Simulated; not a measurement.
Input, command and steps of a relaxation.

```yaml
crystal:
  lattice:
    - [3.4102889329, 0.0, 0.0]
    - [0.0, 3.4102889329, 0.0]
    - [0.0, 0.0, 6.6757451047]
  atoms:
    - { symbol: Li, position: [0.5, 0.0, 0.6975] }
    - { symbol: Li, position: [0.0, 0.5, 0.3025] }
    - { symbol: Nb, position: [0.5, 0.0, 0.0933] }
    - { symbol: Nb, position: [0.0, 0.5, 0.9067] }
    - { symbol: O, position: [0.5, 0.0, 0.3488] }
    - { symbol: O, position: [0.0, 0.5, 0.6512] }
    - { symbol: O, position: [0.0, 0.0, 0.0] }
    - { symbol: O, position: [0.5, 0.5, 0.0] }
basis:
  ecutwfc: 420
kpoints:
  mp_grid: { grid: [6, 6, 4] }
hamiltonian:
  xc: pbe
scf:
  occupations: { method: gaussian, width: 0.1 }
  lower_state_search: "off"
output:
  forces: true
  stress: true
  eigenvalues: true
relax:
  adjacent_minimum: "off"
  f_tol: 0.04
  max_steps: 70
  cell: { stress_tol: 0.4 }
```

```bash
dft run input.yaml --threads 1 --pin off --max-ram 2560MiB --backend cpu --events-out ev --progress --plain --runs-dir out
```

Level of theory: DFT PBE, scalar-relativistic, plane waves, PAW.

Of 21 frames 10 are shown, positions in Å and forces in eV/Å; the SCF threshold varies from step to step. Steps run on the plane waves of an earlier cell, with a Pulay correction in the pressure. The basis is chosen afresh for the last frame, the zero of the energies, and at times for earlier ones too; energy and pressure step there, also at an unchanged geometry. Here that happened at step 14 (-59 meV/atom, 5.2 GPa); the frames before carry an error of that size.

```xyz
8
Lattice="3.4103 0.0000 0.0000 0.0000 3.4103 0.0000 0.0000 0.0000 6.6757" Properties=species:S:1:pos:R:3:forces:R:3 pbc="T T T" step=1 free_energy_over_end_meV_per_atom=1586.77 pressure_GPa=118.04
Li    1.7051    0.0000    4.6563    0.0000    0.0000   -3.7463
Li    0.0000    1.7051    2.0194    0.0000    0.0000    3.7463
Nb    1.7051    0.0000    0.6228    0.0000    0.0000    5.6568
Nb    0.0000    1.7051    6.0529    0.0000    0.0000   -5.6568
O     1.7051    0.0000    2.3285    0.0000    0.0000    7.2147
O     0.0000    1.7051    4.3472    0.0000    0.0000   -7.2147
O     0.0000    0.0000    0.0000    0.0000    0.0000    0.0000
O     1.7051    1.7051    0.0000    0.0000    0.0000    0.0000
8
Lattice="3.6771 0.0000 0.0000 0.0000 3.6771 0.0000 0.0000 0.0000 7.2129" Properties=species:S:1:pos:R:3:forces:R:3 pbc="T T T" step=3 free_energy_over_end_meV_per_atom=255.05 pressure_GPa=16.01
Li    1.8385    0.0000    4.7123    0.0000    0.0000   -1.5406
Li    0.0000    1.8385    2.5006    0.0000    0.0000    1.5406
Nb    1.8385    0.0000    0.8215    0.0000    0.0000    2.6329
Nb    0.0000    1.8385    6.3914    0.0000    0.0000   -2.6329
O     1.8385    0.0000    2.6447    0.0000    0.0000    0.5921
O     0.0000    1.8385    4.5683    0.0000    0.0000   -0.5921
O     0.0000    0.0000    0.0000    0.0000    0.0000    0.0000
O     1.8385    1.8385    0.0000    0.0000    0.0000    0.0000
8
Lattice="3.6410 0.0000 0.0000 0.0000 3.6410 0.0000 0.0000 0.0000 7.7824" Properties=species:S:1:pos:R:3:forces:R:3 pbc="T T T" step=5 free_energy_over_end_meV_per_atom=94.18 pressure_GPa=-1.63
Li    1.8205    0.0000    4.6666    0.0000    0.0000    0.4392
Li    0.0000    1.8205    3.1159    0.0000    0.0000   -0.4392
Nb    1.8205    0.0000    1.0678    0.0000    0.0000    0.0152
Nb    0.0000    1.8205    6.7146    0.0000    0.0000   -0.0152
O     1.8205    0.0000    2.9021    0.0000    0.0000   -0.1113
O     0.0000    1.8205    4.8803    0.0000    0.0000    0.1113
O     0.0000    0.0000    0.0000    0.0000    0.0000    0.0000
O     1.8205    1.8205    0.0000    0.0000    0.0000    0.0000
8
Lattice="3.4404 0.0000 0.0000 0.0000 3.4404 0.0000 0.0000 0.0000 8.1306" Properties=species:S:1:pos:R:3:forces:R:3 pbc="T T T" step=8 free_energy_over_end_meV_per_atom=76.47 pressure_GPa=-0.84
Li    1.7202    0.0000    4.9000    0.0000    0.0000   -0.0421
Li    0.0000    1.7202    3.2306    0.0000    0.0000    0.0421
Nb    1.7202    0.0000    1.2214    0.0000    0.0000    0.1398
Nb    0.0000    1.7202    6.9092    0.0000    0.0000   -0.1398
O     1.7202    0.0000    3.0658    0.0000    0.0000   -0.0088
O     0.0000    1.7202    5.0649    0.0000    0.0000    0.0088
O     0.0000    0.0000    0.0000    0.0000    0.0000    0.0000
O     1.7202    1.7202    0.0000    0.0000    0.0000    0.0000
8
Lattice="3.4251 0.0000 0.0000 0.0000 3.4251 0.0000 0.0000 0.0000 8.1105" Properties=species:S:1:pos:R:3:forces:R:3 pbc="T T T" step=10 free_energy_over_end_meV_per_atom=75.67 pressure_GPa=0.58
Li    1.7125    0.0000    4.8840    0.0000    0.0000    0.0272
Li    0.0000    1.7125    3.2266    0.0000    0.0000   -0.0272
Nb    1.7125    0.0000    1.2284    0.0000    0.0000    0.0970
Nb    0.0000    1.7125    6.8822    0.0000    0.0000   -0.0970
O     1.7125    0.0000    3.0693    0.0000    0.0000   -0.0288
O     0.0000    1.7125    5.0412    0.0000    0.0000    0.0288
O     0.0000    0.0000    0.0000    0.0000    0.0000    0.0000
O     1.7125    1.7125    0.0000    0.0000    0.0000    0.0000
8
Lattice="3.3892 0.0000 0.0000 0.0000 3.3892 0.0000 0.0000 0.0000 8.1967" Properties=species:S:1:pos:R:3:forces:R:3 pbc="T T T" step=12 free_energy_over_end_meV_per_atom=74.26 pressure_GPa=0.02
Li    1.6946    0.0000    4.9255    0.0000    0.0000    0.0100
Li    0.0000    1.6946    3.2712    0.0000    0.0000   -0.0100
Nb    1.6946    0.0000    1.2582    0.0000    0.0000    0.1513
Nb    0.0000    1.6946    6.9385    0.0000    0.0000   -0.1513
O     1.6946    0.0000    3.1031    0.0000    0.0000   -0.0967
O     0.0000    1.6946    5.0936    0.0000    0.0000    0.0967
O     0.0000    0.0000    0.0000    0.0000    0.0000    0.0000
O     1.6946    1.6946    0.0000    0.0000    0.0000    0.0000
8
Lattice="3.3852 0.0000 0.0000 0.0000 3.3852 0.0000 0.0000 0.0000 8.2089" Properties=species:S:1:pos:R:3:forces:R:3 pbc="T T T" step=14 free_energy_over_end_meV_per_atom=15.54 pressure_GPa=5.06
Li    1.6926    0.0000    4.9329    0.0000    0.0000    0.0291
Li    0.0000    1.6926    3.2760    0.0000    0.0000   -0.0291
Nb    1.6926    0.0000    1.2654    0.0000    0.0000   -0.1635
Nb    0.0000    1.6926    6.9435    0.0000    0.0000    0.1635
O     1.6926    0.0000    3.1079    0.0000    0.0000    0.0891
O     0.0000    1.6926    5.1010    0.0000    0.0000   -0.0891
O     0.0000    0.0000    0.0000    0.0000    0.0000    0.0000
O     1.6926    1.6926    0.0000    0.0000    0.0000    0.0000
8
Lattice="3.3494 0.0000 0.0000 0.0000 3.3494 0.0000 0.0000 0.0000 8.5484" Properties=species:S:1:pos:R:3:forces:R:3 pbc="T T T" step=17 free_energy_over_end_meV_per_atom=1.35 pressure_GPa=-0.03
Li    1.6747    0.0000    5.0981    0.0000    0.0000    0.0015
Li    0.0000    1.6747    3.4503    0.0000    0.0000   -0.0015
Nb    1.6747    0.0000    1.3093    0.0000    0.0000    0.0200
Nb    0.0000    1.6747    7.2390    0.0000    0.0000   -0.0200
O     1.6747    0.0000    3.1840    0.0000    0.0000   -0.0434
O     0.0000    1.6747    5.3644    0.0000    0.0000    0.0434
O     0.0000    0.0000    0.0000    0.0000    0.0000    0.0000
O     1.6747    1.6747    0.0000    0.0000    0.0000    0.0000
8
Lattice="3.3543 0.0000 0.0000 0.0000 3.3543 0.0000 0.0000 0.0000 8.5369" Properties=species:S:1:pos:R:3:forces:R:3 pbc="T T T" step=19 free_energy_over_end_meV_per_atom=0.03 pressure_GPa=0.10
Li    1.6772    0.0000    5.0922    0.0000    0.0000    0.0020
Li    0.0000    1.6772    3.4447    0.0000    0.0000   -0.0020
Nb    1.6772    0.0000    1.3063    0.0000    0.0000   -0.0011
Nb    0.0000    1.6772    7.2307    0.0000    0.0000    0.0011
O     1.6772    0.0000    3.1789    0.0000    0.0000    0.0035
O     0.0000    1.6772    5.3581    0.0000    0.0000   -0.0035
O     0.0000    0.0000    0.0000    0.0000    0.0000    0.0000
O     1.6772    1.6772    0.0000    0.0000    0.0000    0.0000
8
Lattice="3.3500 0.0000 0.0000 0.0000 3.3500 0.0000 0.0000 0.0000 8.5538" Properties=species:S:1:pos:R:3:forces:R:3 pbc="T T T" step=21 free_energy_over_end_meV_per_atom=0.00 pressure_GPa=0.02
Li    1.6750    0.0000    5.1002    0.0000    0.0000    0.0057
Li    0.0000    1.6750    3.4536    0.0000    0.0000   -0.0057
Nb    1.6750    0.0000    1.3092    0.0000    0.0000    0.0006
Nb    0.0000    1.6750    7.2447    0.0000    0.0000   -0.0006
O     1.6750    0.0000    3.1832    0.0000    0.0000    0.0016
O     0.0000    1.6750    5.3707    0.0000    0.0000   -0.0016
O     0.0000    0.0000    0.0000    0.0000    0.0000    0.0000
O     1.6750    1.6750    0.0000    0.0000    0.0000    0.0000
```

The start puts this composition into another compound's structure type, which needn't suit it. At the end the space group is P4/nmm (tolerance 0.05 Å).

Time: 2.9 min on 1 thread of AMD EPYC (Zen 3) (shared host), peak memory 0.44 GiB.

The k mesh is coarse. Spin polarisation was left out, and a magnetic state may lie lower.